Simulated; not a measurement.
The calculation used DFT PBE, scalar-relativistic, plane waves, PAW. Cutoff 420 eV, Γ-centred meshes of about 0.25 Å⁻¹ or finer for metals and 0.3 Å⁻¹ for insulators (2π included), Gaussian smearing. No spin polarisation.

Temperature and zero-point effects are left out.

Compare these two cells of InGaPdSe₂, each relaxed at this level.

A.

```xyz
5
Lattice="-1.9267 1.9267 7.4231 1.9267 -1.9267 7.4231 1.9267 1.9267 -7.4231" Properties=species:S:1:pos:R:3 pbc="T T T"
In    0.0000    0.0000    0.0000
Ga    0.0000    1.9267    3.7115
Pd    1.9267    0.0000    3.7115
Se    0.0000    0.0000    9.2580
Se    0.0000    0.0000    5.5881
```

B.

```xyz
5
Lattice="-2.4788 2.8325 4.0400 2.4788 -2.8325 4.0400 2.4788 2.8325 -4.0400" Properties=species:S:1:pos:R:3 pbc="T T T"
In    0.0000    0.0000    0.0000
Ga    0.0000    0.0000    4.0400
Pd    0.0000    2.8325    0.0000
Se    0.0000    2.8325    2.4549
Se    2.4788    0.0000    1.5851
```

Question: Which form is favoured at zero pressure, and by what margin per atom?

Answer: They are level within the accuracy (2 meV/atom apart, with A the lower in these runs). A has space group I-4m2 (No. 119), 22.0 Å³/atom and no gap on its mesh; B has space group Immm (No. 71), 22.7 Å³/atom and no gap. Counting Se atoms around Ga, In and Pd (those within 1.25 times the shortest such distance or 1.15 times the sum of covalent radii; the shortest distance is added where it is long for a bond), A has In 8 from 3.3 Å, Ga 4, Pd 4 and B has In 4, Ga 8 from 3.2 Å, Pd 2. Both come from trial cells of a structure search.

For metals, differences of a few meV/atom aren't resolved. Trial moments fell under 0.15 μB along the way in I-4m2 and Immm; another start might hold them. A has imaginary phonons (to 76i cm⁻¹ on its k mesh, which matters in a metal), so it may be a saddle point. Other cells relaxed within their symmetry can be saddle points.

Wall-clock times, where recorded: PBE single point (4 runs, 5 atoms), 24 to 62 s each on one thread; PBE cell relaxation (2 runs, 5 atoms), 5 to 6.2 min each on one thread; PBE phonon run, 19 min on 3 threads. They ran on Intel Xeon at 2.7 GHz. Launch command of the longest: `dft run input.yaml --threads 3 --pin off --max-ram 7680MiB --backend cpu --events-out ev --progress --plain --runs-dir out`. Each time covers all that its run computed. The hosts were shared, so the times are rough. The program was a development build.
